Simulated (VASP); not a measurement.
# BP (I-4m2) in VASP: a series of runs

One crystal, BP, is run at these levels: r2SCAN; tasks: single point.

Program: VASP 6.6.1. These are calculated values, not measurements. Logs are shortened: lines on timing, memory, paths and dates and some standing lists are left out, and cuts for length are marked.

### Step 1. The cell of the first run

The structure is tetragonal, space group I-4m2 (No. 119). Conventional cell: a = 3.147 Å, b = 3.147 Å, c = 4.572 Å, α = 90.00°, β = 90.00°, γ = 90.00°. B (site symmetry -4m2) is surrounded by 4 P at 1.94 Å. P (site symmetry -4m2) has 4 B at 1.94 Å as nearest neighbours.

The cell was built by a generator and needn't be a form met in nature.

### Step 2. Single point, r2SCAN (epitaxial_xy strain -1.9%)

Contents of POSCAR:

```
BP
1.0
    0.0000000000      2.2254445061      2.2860413674
    2.2254445061      0.0000000000      2.2860413674
    2.2254445061      2.2254445061      0.0000000000
B P
1 1
Direct
    0.0000000000      0.0000000000      0.0000000000
    0.2500000000      0.2500000000      0.2500000000
```

Contents of INCAR.step1:

```
SYSTEM = BP
  PREC = Accurate
  ENCUT = 520
  ISMEAR = 0
  SIGMA = 0.01
  LREAL = .FALSE.
  LASPH = .TRUE.
  NELM = 100
  NBANDS = 11
  GGA = PE
  ALGO = Normal
  EDIFF = 1E-4
  LWAVE = .TRUE.
  LCHARG = .FALSE.
```

Contents of INCAR.step2:

```
SYSTEM = BP
  PREC = Accurate
  ENCUT = 520
  EDIFF = 1E-6
  ISMEAR = 0
  SIGMA = 0.01
  LREAL = .FALSE.
  LASPH = .TRUE.
  NELM = 100
  ALGO = Normal
  ISIF = 2
  LWAVE = .FALSE.
  LCHARG = .FALSE.
  METAGGA = R2SCAN
  LMIXTAU = .TRUE.
  NBANDS = 11
  ISTART = 1
```

Contents of KPOINTS:

```
Automatic mesh
0
G
  10 10 10
  0 0 0
```

Potentials or basis: VASP PAW PBE potentials, release 64 (B, P).

Started as:

```bash
> cat potpaw_PBE.64/B/POTCAR potpaw_PBE.64/P/POTCAR > POTCAR
> cp INCAR.step1 INCAR
> mpirun -np 1 vasp_std > vasp.out
> cp INCAR.step2 INCAR
> mpirun -np 1 vasp_std > vasp.out
```

OUTCAR:

```text
SYSTEM = BP
   PREC = Accurate
   ENCUT = 520
   EDIFF = 1E-6
   ISMEAR = 0
   LREAL = .FALSE.
   LASPH = .TRUE.
   NELM = 100
   ISIF = 2
   METAGGA = R2SCAN
   ISTART = 1

 ion  position               nearest neighbor table
   1  0.000  0.000  0.000-   2 1.94   2 1.94   2 1.94   2 1.94
   2  0.250  0.250  0.250-   1 1.94   1 1.94   1 1.94   1 1.94

  LATTYP: Found a body centered tetragonal cell.
 ALAT       =     3.1472538028
 C/A-ratio  =     1.4527213314

  Lattice vectors:

 A1 = (  -2.2254445061,   0.0000000000,   2.2860413674)
 A2 = (   2.2254445061,   0.0000000000,   2.2860413674)
 A3 = (   0.0000000000,   2.2254445061,  -2.2860413674)

Analysis of symmetry for initial positions (statically):
=====================================================================
 Subroutine PRICEL returns:
 Original cell was already a primitive cell.

 Routine SETGRP: Setting up the symmetry group for a
 body centered tetragonal supercell.

 Subroutine GETGRP returns: Found  8 space group operations
 (whereof  8 operations were pure point group operations)
 out of a pool of 16 trial point group operations.

The static configuration has the point symmetry D_2d.

Analysis of symmetry for dynamics (positions and initial velocities):
=====================================================================
 Subroutine PRICEL returns:
 Original cell was already a primitive cell.

 Routine SETGRP: Setting up the symmetry group for a
 body centered tetragonal supercell.

 Subroutine GETGRP returns: Found  8 space group operations
 (whereof  8 operations were pure point group operations)
 out of a pool of 16 trial point group operations.

The dynamic configuration has the point symmetry D_2d.

 Subroutine INISYM returns: Found  8 space group operations
 (whereof  8 operations are pure point group operations),
 and found     1 'primitive' translations

----------------------------------------------------------------------------------------

                                     Primitive cell

  volume of cell :      22.6437

  direct lattice vectors                    reciprocal lattice vectors
     0.000000000  2.225444506  2.286041367    -0.224674216  0.224674216  0.218718702
     2.225444506  0.000000000  2.286041367     0.224674216 -0.224674216  0.218718702
     2.225444506  2.225444506  0.000000000     0.224674216  0.224674216 -0.218718702

  length of vectors
     3.190390005  3.190390005  3.147253803     0.385739390  0.385739390  0.385739390

  position of ions in fractional coordinates (direct lattice)
     0.000000000  0.000000000  0.000000000
     0.250000000  0.250000000  0.250000000

  ion indices of the primitive-cell ions
   primitive index   ion index
                 1           1
                 2           2

----------------------------------------------------------------------------------------

 KPOINTS: Automatic mesh

Automatic generation of k-mesh.
 Grid dimensions read from file:
 generate k-points for:   10   10   10

 Generating k-lattice:

  Cartesian coordinates                     Fractional coordinates (reciprocal lattice)
    -0.022467422  0.022467422  0.021871870     0.100000000  0.000000000  0.000000000
     0.022467422 -0.022467422  0.021871870     0.000000000  0.100000000  0.000000000
     0.022467422  0.022467422 -0.021871870    -0.000000000 -0.000000000  0.100000000

  Length of vectors
     0.038573939  0.038573939  0.038573939

  Shift w.r.t. Gamma in fractional coordinates (k-lattice)
     0.000000000  0.000000000  0.000000000

 Subroutine IBZKPT returns following result:
 ===========================================

 Found    102 irreducible k-points:

 Following reciprocal coordinates:
            Coordinates               Weight
  0.000000  0.000000  0.000000      1.000000
  0.100000 -0.000000  0.000000      8.000000
  0.200000 -0.000000  0.000000      8.000000
  0.300000  0.000000  0.000000      8.000000
  0.400000 -0.000000  0.000000      8.000000
  0.500000  0.000000  0.000000      4.000000
[... 16 lines left out ...]
  0.300000  0.300000  0.000000      2.000000
  0.400000  0.300000  0.000000      8.000000
 [... further k-points ...]
   k-points           NKPTS =    102   k-points in BZ     NKDIM =    102   number of bands    NBANDS=     11
   number of dos      NEDOS =    301   number of ions     NIONS =      2
   total plane-waves  NPLWV =  13824
   dimension x,y,z NGX =    24 NGY =   24 NGZ =   24
   dimension x,y,z NGXF=    48 NGYF=   48 NGZF=   48
   ions per type =               1   1
   NGX,Y,Z   is equivalent  to a cutoff of  12.51, 12.51, 12.68 a.u.
   NGXF,Y,Z  is equivalent  to a cutoff of  25.01, 25.01, 25.35 a.u.
 SYSTEM =  BP
   PREC   = accura    normal or accurate (medium, high low for compatibility)
   ISTART =      1    job   : 0-new  1-cont  2-samecut
   ICHARG =      0    charge: 1-file 2-atom 10-const
   ISPIN  =      1    spin polarized calculation?
   LNONCOLLINEAR =      F non collinear calculations
   LSORBIT =      F    spin-orbit coupling
   LASPH  =      T    aspherical Exc in radial PAW
   ENCUT  =  520.0 eV  38.22 Ry    6.18 a.u.   5.93  5.93  5.85*2*pi/ulx,y,z
   NELM   =    100;   NELMIN=  2; NELMDL=  0     # of ELM steps
   EDIFF  = 0.1E-05   stopping-criterion for ELM
   LREAL  =      F    real-space projection
   EDIFFG = 0.1E-04   stopping-criterion for IOM
   NSW    =      0    number of steps for IOM
   IBRION =     -1    ionic relax: 0-MD 1-quasi-New 2-CG
   NFREE  =      0    steps in history (QN), initial steepest desc. (CG)
   ISIF   =      2    stress and relaxation
   ISYM   =      2    0-nonsym 1-usesym 2-fastsym
   POTIM  = 0.5000    time-step for ionic-motion
   TEBEG  =    0.0;   TEEND  =   0.0 temperature during run
   PSTRESS=    0.0 pullay stress
   NELECT =       8.0000    total number of electrons
   NUPDOWN=      -1.0000    fix difference up-down
   EMIN   =  10.00;   EMAX   =-10.00  energy-range for DOS
   EFERMI =   0.00;   METHOD = LEGACY
   ISMEAR =     0;   SIGMA  =   0.01  broadening in eV -4-tet -1-fermi 0-gaus
   EFERMI_NEDOS =   21; number of points for ismear=-14 and -15
   IALGO  =     38    algorithm
   IMIX   =      4    mixing-type and parameters
     AMIX     =   0.40;   BMIX     =  1.00
     AMIX_MAG =   1.60;   BMIX_MAG =  1.00
  volume/ion in A,a.u.               =      11.32        76.40
  Fermi-wavevector in a.u.,A,eV,Ry     =   1.157326  2.187029 18.223683  1.339403
  Thomas-Fermi vector in A             =   2.293938
   LORBIT       =      0    0 simple, 1 ext, 2 COOP (PROOUT), +10 PAW based schemes
   METAGGA = R2SCAN    functional components
   LHFCALC =     F    Hartree Fock is set to
   AEXX    =    0.0000 exact exchange contribution
   IVDW    =     0    specifies the selected vdW correction
   LEPSILON=     F    determine dielectric tensor
   LRPA    =     F    only Hartree local field effects (RPA)
 non-spin polarized calculation
 Gauss-broadening in eV      SIGMA  =   0.01
  energy-cutoff  :      520.00
  volume of cell :       22.64
 maximum number of plane-waves:       620
   NGX = 11   NGY = 11   NGZ = 11

 number of electron       8.0000001 magnetization

 Free energy of the ion-electron system (eV)
  ---------------------------------------------------
  ext. energy  EPLUGINS =         0.00000000
  ---------------------------------------------------
  free energy    TOTEN  =       -17.29125657 eV

  energy without entropy =      -17.29125657  energy(sigma->0) =      -17.29125657

 E-fermi :   8.0008     XC(G=0): -11.6438

 val. band max:        7.8653059925   @ k =   0.0000   0.0000   0.0000
 cond. band min:       9.0528125864   @ k =   0.4000   0.0000   0.4000
 fundamental gap:      1.1875065939
 Fermi energy:         8.0008442141

 k-point     1 :       0.0000    0.0000    0.0000
  band No.  band energies     occupation
      1      -8.7847      2.00000
      2       7.5715      2.00000
      3       7.8653      2.00000
      4       7.8653      2.00000
      5      11.4068      0.00000
      6      11.4068      0.00000
      7      11.5687      0.00000
      8      16.2696      0.00000
      9      20.0998      0.00000
     10      20.4224      0.00000
     11      20.8851      0.00000

 k-point     2 :       0.1000   -0.0000    0.0000
  band No.  band energies     occupation
      1      -8.5904      2.00000
      2       6.3624      2.00000
      3       7.3509      2.00000
      4       7.5556      2.00000
      5      11.8407      0.00000
      6      11.8598      0.00000
      7      12.0906      0.00000
      8      16.7780      0.00000
      9      19.4763      0.00000
     10      20.1266      0.00000
     11      21.0268      0.00000

 k-point     3 :       0.2000   -0.0000    0.0000
  band No.  band energies     occupation
      1      -8.0145      2.00000
      2       3.8612      2.00000
      3       6.7089      2.00000
      4       6.9752      2.00000
      5      12.1980      0.00000
      6      12.6822      0.00000
      7      12.7642      0.00000
      8      17.9308      0.00000
      9      19.0157      0.00000
     10      19.3839      0.00000
     11      21.9125      0.00000

 k-point     4 :       0.3000    0.0000    0.0000
  band No.  band energies     occupation
      1      -7.0875      2.00000
      2       1.3253      2.00000
      3       6.1494      2.00000
      4       6.4742      2.00000
      5      12.1407      0.00000
      6      13.0219      0.00000
      7      13.0959      0.00000
      8      18.7831      0.00000
      9      19.8569      0.00000
     10      19.8865      0.00000
     11      22.2199      0.00000

 k-point     5 :       0.4000   -0.0000    0.0000
  band No.  band energies     occupation
      1      -5.9257      2.00000
      2      -0.8587      2.00000
      3       5.7923      2.00000
      4       6.1602      2.00000
      5      12.0072      0.00000
      6      12.9117      0.00000
      7      13.0421      0.00000
      8      18.8827      0.00000
      9      21.6446      0.00000
     10      21.8367      0.00000
     11      23.2586      0.00000
[... 211 lines left out ...]
 k-point    21 :      -0.3000    0.2000    0.0000
  band No.  band energies     occupation
      1      -5.6471      2.00000
      2       0.1764      2.00000
      3       2.5904      2.00000
      4       5.8955      2.00000
      5      12.2884      0.00000
      6      14.4444      0.00000
      7      15.1414      0.00000
      8      17.9888      0.00000
      9      18.7902      0.00000
     10      21.8036      0.00000
     11      25.8122      0.00000

 k-point    22 :      -0.2000    0.2000    0.0000
  band No.  band energies     occupation
      1      -6.7410      2.00000
      2       2.0672      2.00000
      3       3.1278      2.00000
      4       6.6175      2.00000
      5      12.9182      0.00000
      6      13.5262      0.00000
      7      14.5261      0.00000
      8      16.9133      0.00000
      9      17.8778      0.00000
     10      22.7001      0.00000
     11      25.2100      0.00000

 k-point    23 :       0.3000    0.3000    0.0000
  band No.  band energies     occupation
      1      -6.5772      2.00000
      2       2.3839      2.00000
      3       4.4448      2.00000
      4       4.4448      2.00000
      5       9.7153      0.00000
      6      12.0876      0.00000
      7      17.4442      0.00000
      8      17.4442      0.00000
      9      21.9389      0.00000
     10      23.2277      0.00000
     11      25.6202      0.00000

 k-point    24 :       0.4000    0.3000    0.0000
  band No.  band energies     occupation
      1      -5.7024      2.00000
      2       1.0113      2.00000
      3       3.4761      2.00000
      4       4.1403      2.00000
      5      10.0241      0.00000
      6      11.8967      0.00000
      7      18.1274      0.00000
      8      18.1615      0.00000
      9      22.9671      0.00000
     10      24.1047      0.00000
     11      26.1991      0.00000

 [... further k-points ...]

------------------------ aborting loop because EDIFF is reached ----------------------------------------

  FORCE on cell =-STRESS in cart. coord.  units (eV):
  Direction    XX          YY          ZZ          XY          YZ          ZX
  --------------------------------------------------------------------------------------
  -------------------------------------------------------------------------------------
  Total        1.0800362      1.0800362     -0.0889511      0.0000000      0.0000000      0.0000000
  in kB       76.4189847     76.4189847     -6.2938194      0.0000000      0.0000000      0.0000000
  external PRESSURE =      48.8480500 kB  Pullay stress =       0.0000000 kB

 VOLUME and BASIS-vectors are now :
 -----------------------------------------------------------------------------
  energy-cutoff  :      520.00
  volume of cell :       22.64
      direct lattice vectors                 reciprocal lattice vectors
     0.000000000  2.225444506  2.286041367    -0.224674216  0.224674216  0.218718702
     2.225444506  0.000000000  2.286041367     0.224674216 -0.224674216  0.218718702
     2.225444506  2.225444506  0.000000000     0.224674216  0.224674216 -0.218718702

 POSITION                                       TOTAL-FORCE (eV/Angst)
 -----------------------------------------------------------------------------------
      0.00000      0.00000      0.00000         0.000000      0.000000      0.000000
      1.11272      1.11272      1.14302        -0.000000     -0.000000     -0.000000
 -----------------------------------------------------------------------------------
    total drift:                                0.000000      0.000000      0.000000

  FREE ENERGIE OF THE ION-ELECTRON SYSTEM (eV)
  ---------------------------------------------------
  free  energy   TOTEN  =       -17.2912565691 eV

  energy  without entropy=      -17.2912565691  energy(sigma->0) =      -17.29125657
```

Wall time 50 s (1 thread of AMD EPYC 9R45 (Zen 5), shared host); peak memory 0.12 GiB.

Results:

- Free energy: -17.2913 eV
- Pressure: 4.9 GPa
- Band gap on the k mesh: 1.19 eV, indirect (least direct gap 3.54 eV)

Stress tensor (GPa, compression positive):
```
 7.64  0.00  0.00
 0.00  7.64  0.00
 0.00  0.00 -0.63
```

Levels at points of the mesh, in eV from the valence-band top:
| k point | band 2 | band 3 | band 4 | band 5 | band 6 | band 7 |
| --- | --- | --- | --- | --- | --- | --- |
| (0.00, 0.00, 0.00) | -0.29 | 0.00 | 0.00 | 3.54 | 3.54 | 3.70 |
| (0.50, 0.00, 0.00) | -9.83 | -2.19 | -1.81 | 4.08 | 4.97 | 5.10 |
| (0.50, 0.50, 0.00) | -9.56 | -4.36 | -4.36 | 1.59 | 2.06 | 13.29 |
| (0.50, 0.00, 0.50) | -9.31 | -4.69 | -4.63 | 1.28 | 1.65 | 12.91 |

Caveat: the PAW data sets were made with another functional, which shifts forces and pressure a little. A k mesh can miss the band edges.

### Step 3. Single point, r2SCAN (shear_111 strain -4.1%)

Contents of POSCAR:

```
BP
1.0
   -0.0623030705      2.2060126019      2.2060126019
    2.2060126019     -0.0623030705      2.2060126019
    2.2060126019      2.2060126019     -0.0623030705
B P
1 1
Direct
   -0.0014129916     -0.0014129916     -0.0014129916
    0.2514129916      0.2514129916      0.2514129916
```

Contents of INCAR.step1:

```
SYSTEM = BP
ALGO = Normal ; EDIFF = 1E-4
ENCUT = 520 ; GGA = PE
ISMEAR = 0 ; LASPH = .True.
LCHARG = .False. ; LREAL = .False.
LWAVE = .True. ; NBANDS = 11
NELM = 100 ; PREC = Accurate
SIGMA = 0.01
```

Contents of INCAR.step2:

```
SYSTEM = BP
ALGO = Normal ; EDIFF = 1E-6
ENCUT = 520 ; ISIF = 2
ISMEAR = 0 ; ISTART = 1
LASPH = .True. ; LCHARG = .False.
LMIXTAU = .True. ; LREAL = .False.
LWAVE = .False. ; METAGGA = R2SCAN
NBANDS = 11 ; NELM = 100
PREC = Accurate ; SIGMA = 0.01
```

Contents of KPOINTS:

```
k-points
0
Gamma
  10 10 10
  0 0 0
```

Potentials or basis: VASP PAW PBE potentials, release 64 (B, P).

Started as:

```bash
> cat potpaw_PBE.64/B/POTCAR potpaw_PBE.64/P/POTCAR > POTCAR
> cp INCAR.step1 INCAR
> mpirun -np 1 vasp_std > vasp.out
> cp INCAR.step2 INCAR
> mpirun -np 1 vasp_std > vasp.out
```

Run time: 50 s. Hardware: 1 thread of AMD EPYC 9R45 (Zen 5), shared host; peak memory 0.12 GiB.

It converged, with:

```yaml
Free_energy: -17.2564 eV
Pressure: 7.3 GPa
Band_gap_on_the_k_mesh: 1.01 eV, indirect (least direct gap 3.21 eV)
```

Stress tensor (GPa, compression positive):
```
7.33 5.97 5.97
5.97 7.33 5.97
5.97 5.97 7.33
```

Levels at points of the mesh, in eV from the valence-band top:
| k point | band 1 | band 2 | band 3 | band 4 | band 5 | band 6 | band 7 | band 8 | band 9 |
| --- | --- | --- | --- | --- | --- | --- | --- | --- | --- |
| (0.00, 0.00, 0.00) | -16.93 | -0.40 | -0.40 | 0.00 | 3.21 | 3.21 | 3.84 | 8.56 | 12.52 |
| (0.50, 0.00, 0.00) | -13.38 | -10.11 | -2.14 | -1.98 | 4.29 | 4.69 | 5.16 | 10.95 | 14.90 |
| (0.50, 0.50, 0.00) | -11.53 | -9.62 | -5.02 | -4.50 | 1.01 | 1.80 | 13.00 | 13.28 | 16.76 |
| (0.50, 0.50, 0.50) | -12.88 | -10.03 | -2.51 | -2.51 | 3.52 | 4.52 | 4.52 | 10.42 | 15.80 |

Caveat: the PAW data sets were made with another functional, which shifts forces and pressure a little.
